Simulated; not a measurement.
# Two states of SrCrF6

```
Sr F Cr
1.0
     3.69719    2.06506    2.19134
    -3.82821    2.11748    2.34788
    -0.02011   -4.17277    2.26084
Sr F Cr
1 6 1
Direct
  0.50865 0.52309 0.52224
  0.26170 0.87922 0.25817
  0.26145 0.25401 0.89823
  0.87880 0.26486 0.27034
  0.73863 0.12162 0.73892
  0.11353 0.72290 0.73647
  0.76212 0.76038 0.11561
  0.01466 0.99813 0.97610
```

Level: r2SCAN, with U_eff = 2.55 eV on Cr d (all-electron-ortho-atomic projectors); 500 eV; 4×4×4 (shifted by 0.5, 0, 0 steps) mesh; fermi-dirac occupations (width 0.1 eV); the program, fixed geometry.

State A: no moments (no spin polarisation). State B: Cr8 up (collinear spin).

Compare the two self-consistent states.

State B is lower by 211.2 meV an atom at zero smearing.

| state | free energy (meV/atom) | largest moment in a small sphere (μB) | net moment (μB/cell) | gap on mesh (eV) | pressure (GPa) | largest force (eV/Å) |
| --- | --- | --- | --- | --- | --- | --- |
| A | 210.9 | 0.00 | 0.00 | 1.09 | -2.4 | 4.01 |
| B | 0.0 | 1.55 | 2.00 | 1.40 | -1.4 | 4.36 |

Origin: a strained cell with displaced atoms, so it need not be a known compound. Caveats: an odd or shifted mesh can miss the band edges, so this level's true gap may be smaller; atoms or cell far from equilibrium.

Of two timed runs behind this (inputs of 8 atoms), the shorter took 35 s of wall time and the longer 96 s, on one thread (processor not recorded). The program was a development build.
